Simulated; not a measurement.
An ordered 8-atom cell of Al3InAs4 on the zincblende lattice (R3m) at its r2SCAN geometry, run in a PAW code at 3 levels of theory. No spin polarisation. The prototype was imposed, so other structures may be more stable.

The r2SCAN input:
```yaml
crystal:
  lattice:
    - [2.0441642743, 1.180198794, 13.3738907709]
    - [-2.0441642743, 1.180198794, 13.3738907709]
    - [0.0, -2.360397588, 13.3738907709]
  atoms:
    - { symbol: Al, position: [0.9975466297, -0.0024533703, -0.0024533703] }
    - { symbol: Al, position: [0.2500017873, 0.2500017873, 0.2500017873] }
    - { symbol: Al, position: [0.502273946, 0.502273946, 0.502273946] }
    - { symbol: In, position: [0.7505420842, 0.7505420842, 0.7505420842] }
    - { symbol: As, position: [0.3113464733, 0.3113464733, 0.3113464733] }
    - { symbol: As, position: [0.5636478098, 0.5636478098, 0.5636478098] }
    - { symbol: As, position: [0.8162621986, 0.8162621986, 0.8162621986] }
    - { symbol: As, position: [0.0583790713, 0.0583790713, 0.0583790713] }
kpoints:
  mp_grid: { grid: [8, 8, 8] }
  band_path:
    path:
      - [0.0, 0.0, 0.0]
      - [-0.5, -0.5, -0.5]
      - [-0.5, -0.1718582942, -0.8281417058]
      - [-0.1718582942, 0.1718582942, -0.5]
      - [0.0, 0.0, -0.5]
      - [0.0, 0.3359291471, -0.3359291471]
      - [-0.3359291471, 0.0, -0.6640708529]
      - [-0.5, 0.0, -0.5]
    npoints: 1
hamiltonian:
  xc: r2scan
scf:
  occupations: { method: fixed }
  n_extra_bands: 6
output:
  forces: true
  stress: true
  eigenvalues: true
  write_density: true
  write_potential: true
  elf: true
  volumetric_format: npy
```

Main results, then, where recorded, the levels near the gap in eV from the Fermi energy (columns number the bands from 0), one row a point of the path (Γ, T, H₂, H₀, L, S₀, S₂, F):
```
Crystal: 8 atoms, lattice volume = 193.589 Å³
Symmetry: 6 space group operations
Space group: R3m (ITA 160)
```
```
Basis set: ecut = 500 eV, 4933 PW (Γ), FFT grids on a1−a2, a2, −a2+a3
k-points: 65 of 512 (time reversal used)
SCF converged after 8 iterations
Free energy (F): -26695.738780 eV
Fermi energy:    6.784840 eV
--- Forces (eV/Å), atoms counted from 1 ---
  atom   1  Al      0.00000      0.00000    -0.00028
  atom   2  Al      0.00000      0.00000      0.00117
  atom   3  Al      0.00000      0.00000      0.00164
  atom   4  In      0.00000      0.00000      0.00081
  atom   5  As      0.00000      0.00000    -0.00109
  atom   6  As      0.00000      0.00000    -0.00155
  atom   7  As      0.00000      0.00000    -0.00339
  atom   8  As      0.00000      0.00000      0.00274
--- Stress (GPa, compression-positive) ---
       -0.028342       0.000000       0.000000
        0.000000      -0.028342       0.000000
        0.000000       0.000000       0.044318
  P = ⅓ Tr σ = -0.0041 GPa (-0.041 kbar)
```
```tsv
band_37	band_38	band_39	band_40	band_41	band_42	band_43
-0.808	-0.396	0.000	0.000	1.525	1.878	2.243
-0.739	-0.739	-0.028	-0.028	1.893	2.132	2.376
-2.318	-2.293	-2.049	-1.986	2.529	2.757	3.477
-2.318	-2.293	-2.049	-1.986	2.529	2.757	3.477
-2.132	-2.064	-1.616	-1.225	1.682	2.029	2.693
-2.384	-2.225	-2.100	-1.935	2.467	2.933	3.159
-2.384	-2.225	-2.100	-1.935	2.467	2.933	3.159
-2.171	-1.870	-1.243	-1.096	1.410	1.853	2.197
```

The r2SCAN gap is indirect, 1.41 eV (Γ to F), below the direct gap of 1.53 eV at Γ.

Q: Another run on the same cell gave
```
Basis set: ecut = 420 eV, 3783 PW (Γ), FFT grids on a1−a2, a2, −a2+a3
k-points: 13 of 64 (time reversal used)
hybrid outer 1: dexx = +2.544e-2 eV, tail = 1.50e-4 eV
hybrid outer 2: dexx = +2.112e-6 eV, tail = 6.75e-8 eV, Δε = 2.67e-3 eV, ΔF = 4.53e-3 eV/Å
hybrid SCF converged: 2 outer / 15 inner (+6 warm-up)
Free energy (F): -26648.290781 eV
Fermi energy:    6.583022 eV
--- Forces (eV/Å), atoms counted from 1 ---
  atom   1  Al      0.00000      0.00000    -0.01246
  atom   2  Al      0.00000      0.00000    -0.00812
  atom   3  Al      0.00000      0.00000      0.00463
  atom   4  In      0.00000      0.00000    -0.01577
  atom   5  As      0.00000      0.00000      0.00966
  atom   6  As      0.00000      0.00000      0.00865
  atom   7  As      0.00000      0.00000    -0.00654
  atom   8  As      0.00000      0.00000      0.01989
--- Stress (GPa, compression-positive) ---
        0.452121       0.000000       0.000000
        0.000000       0.452121       0.000000
        0.000000       0.000000      -0.221740
  P = ⅓ Tr σ = 0.2275 GPa (2.275 kbar)
```
```tsv
band_37	band_38	band_39	band_40	band_41	band_42	band_43
-0.840	-0.383	0.000	0.000	1.804	2.164	2.546
-0.766	-0.766	-0.029	-0.029	2.177	2.428	2.705
-2.420	-2.398	-2.141	-2.071	2.881	3.069	3.847
-2.420	-2.398	-2.141	-2.071	2.881	3.069	3.847
-2.222	-2.149	-1.690	-1.294	1.975	2.328	3.045
-2.492	-2.325	-2.193	-2.019	2.805	3.275	3.485
-2.492	-2.325	-2.193	-2.019	2.805	3.275	3.485
-2.280	-1.967	-1.283	-1.155	1.694	2.158	2.495
```
Which level of theory and mesh gave it?

A: It is HSE06, judged by the exchange loop and the size of the gap (a near hybrid could fit too), on 4×4×4; the blocks that differ from the first input, but for the band path:
```yaml
kpoints:
  mp_grid: { grid: [4, 4, 4] }
hamiltonian:
  xc: hse06
```
HSE06 gives an indirect gap of 1.69 eV, from Γ to F; the least direct gap is 1.80 eV at Γ. The mean stress, +0.2 GPa, is small, and the program warns that its thresholds are loose for a hybrid's stress.

Q: Another run on the same cell gave
```
Basis set: ecut = 420 eV, 3783 PW (Γ), FFT grids on a1−a3, a2−a3, a3
k-points: 13 of 64 (time reversal used)
hybrid outer 1: dexx = +3.728e-2 eV, tail = 1.84e-4 eV
hybrid outer 2: dexx = +6.362e-6 eV, tail = 1.21e-7 eV, Δε = 4.06e-3 eV, ΔF = 7.17e-3 eV/Å
hybrid outer 3: dexx = +8.636e-10 eV, tail = 6.33e-10 eV, Δε = 5.88e-5 eV, ΔF = 8.24e-5 eV/Å
hybrid SCF converged: 3 outer / 19 inner (+6 warm-up)
Free energy (F): -26647.943486 eV
Fermi energy:    6.238313 eV
--- Forces (eV/Å), atoms counted from 1 ---
  atom   1  Al      0.00000      0.00000    -0.01172
  atom   2  Al      0.00000      0.00000    -0.00651
  atom   3  Al      0.00000      0.00000      0.00593
  atom   4  In      0.00000      0.00000    -0.01853
  atom   5  As      0.00000      0.00000      0.00818
  atom   6  As      0.00000      0.00000      0.00706
  atom   7  As      0.00000      0.00000    -0.01580
  atom   8  As      0.00000      0.00000      0.03138
--- Stress (GPa, compression-positive) ---
        0.314386       0.000000       0.000000
        0.000000       0.314386       0.000000
        0.000000       0.000000      -0.342484
  P = ⅓ Tr σ = 0.0954 GPa (0.954 kbar)
```
```tsv
band_37	band_38	band_39	band_40	band_41	band_42	band_43
-0.850	-0.353	0.000	0.000	2.435	2.839	3.222
-0.772	-0.772	-0.030	-0.030	2.851	3.100	3.374
-2.451	-2.431	-2.169	-2.093	3.554	3.739	4.538
-2.451	-2.431	-2.169	-2.093	3.554	3.739	4.538
-2.248	-2.173	-1.712	-1.315	2.649	3.001	3.726
-2.525	-2.355	-2.222	-2.041	3.473	3.954	4.166
-2.525	-2.355	-2.222	-2.041	3.473	3.954	4.166
-2.314	-1.998	-1.281	-1.171	2.356	2.816	3.170
```
Which level of theory and mesh gave it?

A: It is PBE0, judged by the exchange loop and the size of the gap (a near hybrid could fit too), on 4×4×4; the blocks that differ from the first input, but for the band path:
```yaml
kpoints:
  mp_grid: { grid: [4, 4, 4] }
hamiltonian:
  xc: pbe0
```
With PBE0 the valence top lies at Γ and the conduction bottom at F, 2.36 eV higher; the smallest vertical gap, at Γ, is 2.44 eV. The mean stress, +0.1 GPa, is small, and the program warns that its thresholds are loose for a hybrid's stress.

The hybrids run on coarser meshes, which limits their stresses and small splittings of levels.

Totals of different functionals can't be compared.

Spin-orbit coupling is left out, which matters wherever the heavy atoms make up the band edges.

Wall time of the runs with 8 atoms in the input: PBE band structure, 30 s on 2 threads; r2SCAN single point, 56 s on 2 threads; PBE0 single point, 70 s on one NVIDIA H100 GPU, with 2 threads; r2SCAN relaxation, 93 s on 2 threads; HSE06 single point, 1.9 min on one NVIDIA H100 GPU, with 2 threads; PBE relaxation, 2.5 min on 2 threads. They ran on 2 threads of AMD EPYC 7R13 (Zen 3), plus one NVIDIA H100 GPU for 2 of the runs. Launch command of the longest: `dft run input.yaml --threads 2 --pin off --max-ram 20275MiB --backend cpu --events-out ev --progress --plain --runs-dir out`. This isn't a like-for-like benchmark. The hosts were shared with other jobs. The program was a development build.
